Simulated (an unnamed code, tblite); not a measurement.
TlI: GFN1-xTB, run from Python

These are simulated results from tblite 0.8.0, not measurements. The cell was built from a prototype and was relaxed with r2SCAN in plane waves (unnamed code). Not every such cell is a known phase. All runs are without spin polarisation.

The symmetry is F-43m (No. 216, cubic); conventional cell a = 7.887 Å, 61.32 Å³ an atom. Tl is surrounded by 4 I at 3.42 Å; I is surrounded by 4 Tl at 3.42 Å.

tblite solves periodic systems at the zone centre alone, so the script builds a cluster of 1×1×1 conventional cells (8 atoms), which folds in a coarse mesh of k points.

run.py reads:

```python
import json
from ase import Atoms
from ase.build import make_supercell
from ase.units import Bohr, GPa, Hartree
from tblite.interface import Calculator

atoms = Atoms(['Tl', 'I'],
              cell=[[0.0, 3.94330306, 3.94330306], [3.94330306, 0.0, 3.94330306], [3.94330306, 3.94330306, 0.0]],
              scaled_positions=[[0.0, 0.0, 0.0], [0.25, 0.25, 0.25]],
              pbc=True)
cluster = make_supercell(atoms, [[-1, 1, 1], [-1, -1, 1], [1, -1, 1]])
calc = Calculator('GFN1-xTB', cluster.numbers, cluster.positions / Bohr, lattice=cluster.cell[:] / Bohr, periodic=cluster.pbc)
calc.set('temperature', 0.02 / Hartree)
calc.set('max-iter', 150)
res = calc.singlepoint()
levels = res.get('orbital-energies') * Hartree
nv = round(res.get('orbital-occupations').sum() / 2)
cells = len(cluster) // len(atoms)
out = {'energy_per_cell': res.get('energy') * Hartree / cells, 'homo': levels[nv - 1], 'lumo': levels[nv],
       'stress': (-res.get('virial') * Hartree / cluster.get_volume() / GPa).tolist(), 'charges': res.get('charges')[:len(atoms)].tolist(), 'electrons': 2 * nv / cells}
json.dump(out, open('results.json', 'w'))
for key, value in out.items():
    print(key, value)
```

Command: `python run.py`.

What it printed:

```
------------------------------------------------------------
  cycle        total energy    energy error   density error
------------------------------------------------------------
      1     -20.81664560477  -2.0781616E+01   2.9689799E-01
      2     -20.98012246968  -1.6347686E-01   1.9181665E-01
      3     -21.07154112945  -9.1418660E-02   2.3864778E-02
      4     -21.07155917215  -1.8042700E-05   2.6421077E-02
      5     -21.07335800218  -1.7988300E-03   1.3490665E-03
      6     -21.07336121764  -3.2154551E-06   7.2402386E-04
      7     -21.07336262075  -1.4031066E-06   7.8275166E-06
      8     -21.07336262089  -1.4808421E-10   1.1113328E-06
------------------------------------------------------------

energy_per_cell -143.3588512771522
homo -10.045830066844585
lumo -7.09563619141624
stress [[-1.520914538990781, -8.667260551534477e-07, 8.667260661137701e-07], [-8.667260550888638e-07, -1.5209145389907874, 8.667260616707468e-07], [8.667260661502603e-07, 8.667260616275156e-07, -1.5209145389907799]]
charges [0.16848849314263137, -0.1684850872180172]
electrons 10.0
```

The cycle table is in hartree for the whole cluster, and the lines after it are in eV (the energy for one cell). The printed stress is in GPa and positive in compression, and the pressure is its mean diagonal.

GFN1-xTB gives a gap of 2.95 eV. On the same cell, plane-wave PBE (unnamed code, 6×6×6 k points and the special points) gives a gap of 2.63 eV and r2SCAN a gap of 2.95 eV; on shared hosts these took about 5 and 11 core-seconds on the 2-atom cell. Spin-orbit coupling, left out in all these runs, can cut or reorder the gap by tenths of an eV, up to about 1 eV with Pb or Bi. xTB was fitted to molecules, so gaps, charges and pressures of solids can be far off, and the gap also depends on the size of the cluster.

The same script was run on cells scaled at fixed shape and fractional coordinates:

| volume (Å³/atom) | energy (meV/atom) | pressure (GPa, positive in compression) | gap (eV) |
| --- | --- | --- | --- |
| 53.96 | -23.3 | 0.80 | 2.83 |
| 57.64 | -24.4 | -0.61 | 2.90 |
| 61.32 | 0.0 | -1.52 | 2.95 |
| 65.00 | 48.5 | -2.64 | 2.98 |
| 68.67 | 116.4 | -3.17 | 2.99 |

A Birch-Murnaghan fit puts the minimum at 55.95 Å³/atom, 8.7 % below the given cell, with a bulk modulus of 18 GPa at fixed shape.

xTB was fitted mostly to molecules, and a small cluster samples few k points, so gaps, pressures and kinks along a curve can be far from a solid's.

Spin-orbit coupling is left out; in compounds of Pb, Bi, Tl or Hg it can lower a gap by up to about 1 eV, split its edges or invert the bands.
